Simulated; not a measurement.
Input

```yaml
crystal:
  lattice:
    - [3.7566019414, 0.0, 0.0]
    - [-1.8783009707, 3.2533127131, 0.0]
    - [0.0, 0.0, 12.2534238959]
  atoms:
    - { symbol: Nd, position: [0.0, 1.0, 0.0], spin: 3.976 }
    - { symbol: Nd, position: [1.0, 1.0, 0.5], spin: 3.976 }
    - { symbol: Nd, position: [0.3333333333, 0.6666666667, 0.75], spin: 3.72 }
    - { symbol: Nd, position: [0.6666666667, 0.3333333333, 0.25], spin: 3.72 }
hamiltonian:
  xc: r2scan
  pseudopotentials:
    kind: paw
    paw:
      Nd: "pseudopotentials/Nd.paw"
basis:
  ecutwfc: 500
  fft_grid_basis: typed
kpoints:
  mp_grid: { grid: [13, 13, 4], shift: [0, 0, 0] }
magnetization:
  spin_polarized: true
scf:
  occupations: { method: fermi_dirac, width: 0.05 }
```

Output

```
band count auto-derived: 59 (N_el = 56.0; filled up to band 28; 43 by the electrons, moments and atoms)
Engine: dft, aarch64-unknown-linux-gnu
Pseudopotentials: kind: paw
Pseudopotential: Nd, paw, valence charge 14, recommended cutoff 500 eV (meta_gga) 
Functional definition: r2SCAN
  parameter k0 = 0.174
  parameter k1 = 0.065
  parameter a1 = 4.9479
  exchange = r2scan_x(k0 = k0, k1 = k1, a1 = a1)
  correlation = r2scan_c
Crystal: 4 atoms, lattice volume = 149.754 Å³
Basis set: ecut = 500 eV, 3801 PW (Γ), exchange–correlation on 120×120×360 points (64 copies of the dense FFT grid, shifted against one another)
Bands: 59, of which v1, the nominal top of the filled ones, is band 28 counted from 1 (27 counted from 0)
Symmetry: 24 space group operations
Space group: P63/mmc (ITA 194), of the structure as read, at distance tolerance 5.3e-5 Å
Magnetic group: BNS 194.263 (UNI 1493), of the structure as read, at distance tolerance 5.3e-5 Å
k-points: 63 of 676
Non-local potential: Nd, projectors of the file, l = 0: 3, l = 1: 2, l = 2: 2, l = 3: 3
PAW form: soft (Blöchl's): semilocal exchange-correlation on the pseudo side does not see the compensation charge
PAW frozen core: Nd, regenerated for the run's functional (the file was generated under x = pbe(κ = 0.804, μ = 0.2195149727645171), c = pbe(β = 0.06672455060314922))
PAW one-centre angular grid: Nd, 2702 points (default); XC on 224 Gauss nodes
Initial density: superposition of atomic densities (chi_scale 0.1, normalization cell)
Starting moments: Σ|m| = 15.392 μB on 4 of 4 sites
Initial wavefunctions: pseudopotential atomic-orbital guess
Functional: x = r2scan, c = r2scan; τ floored in thin density (d = 2e-4 eV/Å³)
iter 1 solved again at ethr=1.76e-4 eV; its pass at ethr=3.10e-3 eV (dr2=9.86e-2 eV) is discarded
SCF iter   1: F=—  HF=-29370.459291 eV  |F-HF|=—  |Δ(HF+E_count)|=         —  Δρ=5.19e-2 (↑4.98e-2 ↓5.19e-2)  dr2=1.17e-1  dr2_τ=1.12e-2  dr2_m=3.51e0  M=16.003 μB ∫|m|=16.003 μB  β_m=1.00  ethr=1.76e-4  ⟨swp⟩=2.9  Hψ=39173  notcnv=0
Mixer restart at iter 1: flushing history
eigensolver tolerance schedule calibrated: the retry pair's looser diagonalisation under-reported the residual by θ = 0.16 (0.13/decade); ethr = c·dr2/N_el runs at the constant in force after the calibration composes with the one it found (an armed cap, an earlier calibration), c = 6.0e-2
...
SCF 5 converged in 4 iterations: F = -29381.170906 eV  dr2 = 3.05e-8
SCF converged after 3 iterations
Stability not told: the SCF's own minimisation came to no verdict on its close; the lowest value that the minimisation read is 1.4e-2 (residual 4.9e-3): no lower mode is shown, and none is ruled out
Magnetization: 16.8978 μB (36.4489 up, 19.5511 down)
Absolute magnetization: 17.0431 μB (∫|ρ↑−ρ↓|, with the PAW one-centre terms)
Spin contamination: 0.1735 ħ² per cell (⟨S²⟩ above its minimum at these occupations)
Per-site moments (μB) at R_I (Å): [(3.9816762421431373, 1.5482861626102502), (3.981676242143142, 1.5482861626102502), (3.7671672461439933, 1.5482861626102502), (3.7671672461439947, 1.5482861626102502)]
Free energy (F): -29381.170906 eV
Harris-Foulkes:  -29381.170906 eV  (|F-HF|=5.18e-9)
Internal energy: -29381.094356 eV  (E = F + TS)
E sigma→0 (E₀):  -29381.132631 eV
Entropy (-TS):   -0.076550 eV (-19.138 meV/atom)
Fermi energy:    10.921707 eV
--- Per-component energies (eV) ---
  E_band       = -166.568678
  E_kinetic    = 1415.812017
  E_local      = -3251.628789  (includes V_loc(G=0)·N_el)
  E_nonlocal   = 221.586164
  E_hartree    = 1275.879460
  E_xc         = -857.420177
  E_vxc        = -1064.479006  (∫ρ·V_xc dr)
  E_paw        = -23312.519498  (= ΣΔE_a)
  E_vpaw       = -96.012158  (= ΣTr[D̂ρ^β])
  E_aug_tail   = -0.000000  (compensation charges beyond the density's cutoff)
  E_vtau       = 56.397650  (kinetic-family band-sum trace: ∫τ·v_τ [+ j·A + Jᵃ·Aᵃ] dr)
  E_ewald      = -4873.367808
  E_core_change = 0.564276  (= ΣΔE_core)
  E_smearing   = -0.076550  (= −TS)
  E_closure    = 0.000000  (closes the sum)
  Σ components = -29381.170906   (vs F -29381.170906, Δ=0.00e0)
--- Band table (eV; the first three rows and the last of 294) ---
  k-point 0 ↑: bands = ["-27.9219", "-27.9120", "-27.6338", "-27.6230", "-9.1094", "-8.7226", "-8.5698", "-8.3473", "-8.3439", "-8.3182", "-8.3144", "-8.1369", "-8.0685", "-8.0680", "-8.0546", "-8.0537", "6.5160", "7.8609", "7.9949", "8.5625", "9.3513", "9.3551", "9.5580", "9.5718", "9.6176", "9.6270", "9.9176", "9.9184", "9.9262", "9.9265", "10.2367", "10.2367", "10.4155", "10.7198", "11.0015", "11.0102", "11.1855", "11.5627", "11.5663", "11.5979", "11.6135", "11.8073", "12.0372", "12.3121", "12.3242", "12.3902", "12.3909", "12.3914", "12.3978", "12.4450", "12.4507", "12.4817", "12.6734", "12.6783", "12.7388", "12.8105", "12.8265", "12.8314", "12.9275"]
  k-point 1 ↑: bands = ["-27.9205", "-27.9135", "-27.6322", "-27.6245", "-9.0765", "-8.8413", "-8.4445", "-8.3463", "-8.3437", "-8.3185", "-8.3157", "-8.1767", "-8.0664", "-8.0658", "-8.0566", "-8.0557", "6.6279", "7.4119", "8.3304", "8.5598", "9.3518", "9.3546", "9.5601", "9.5699", "9.6188", "9.6255", "9.9188", "9.9195", "9.9249", "9.9253", "10.2367", "10.2367", "10.4822", "10.6948", "11.0030", "11.0100", "11.2760", "11.5521", "11.5849", "11.5985", "11.6091", "11.8868", "11.9221", "12.3201", "12.3287", "12.3588", "12.3625", "12.3705", "12.4366", "12.4470", "12.5239", "12.5269", "12.6786", "12.6818", "12.7369", "12.7393", "12.7533", "12.7818", "12.8532"]
  k-point 2 ↑: bands = ["-27.9170", "-27.9170", "-27.6283", "-27.6283", "-8.9821", "-8.9821", "-8.3444", "-8.3444", "-8.3179", "-8.3179", "-8.2875", "-8.2875", "-8.0615", "-8.0615", "-8.0606", "-8.0606", "6.9457", "6.9457", "8.5158", "8.5158", "9.3532", "9.3532", "9.5650", "9.5650", "9.6220", "9.6220", "9.9215", "9.9215", "9.9226", "9.9226", "10.2367", "10.2367", "10.6112", "10.6112", "11.0067", "11.0067", "11.4817", "11.4817", "11.6014", "11.6014", "11.6762", "11.6762", "12.1089", "12.1089", "12.3320", "12.3320", "12.3427", "12.3427", "12.5567", "12.5567", "12.5756", "12.5756", "12.6816", "12.6816", "12.6941", "12.6941", "12.7065", "12.7065", "12.7455"]
  k-point 146 ↓: bands = ["-26.0405", "-26.0405", "-25.6615", "-25.6615", "-7.7408", "-7.7408", "-7.3910", "-7.3910", "-7.1795", "-7.1795", "-7.0363", "-7.0363", "-6.8787", "-6.8787", "-6.7099", "-6.7099", "9.8895", "9.8895", "10.4810", "10.4810", "11.3501", "11.3501", "12.5794", "12.5794", "12.6530", "12.6530", "13.2722", "13.2722", "13.3693", "13.3693", "13.5286", "13.5286", "13.6324", "13.6324", "13.6863", "13.6863", "13.8569", "13.8569", "13.9533", "13.9533", "13.9926", "13.9926", "14.0940", "14.0940", "14.2750", "14.2750", "14.3518", "14.3518", "14.4940", "14.4940", "14.6051", "14.6051", "14.8583", "14.8583", "14.9732", "14.9732", "15.0939", "15.0939", "16.6190"]
```

Launched by

```sh
dft run input.yaml --threads 4 --pin off --max-ram 8192MiB --backend cpu --events-out ev --progress --plain --runs-dir out
```

On 4 threads of Arm Neoverse V1 (shared host) this took about 1700 s of wall time and 6600 s of CPU time, with 7.2 GiB at the peak.

The f occupation was not exhaustively searched.
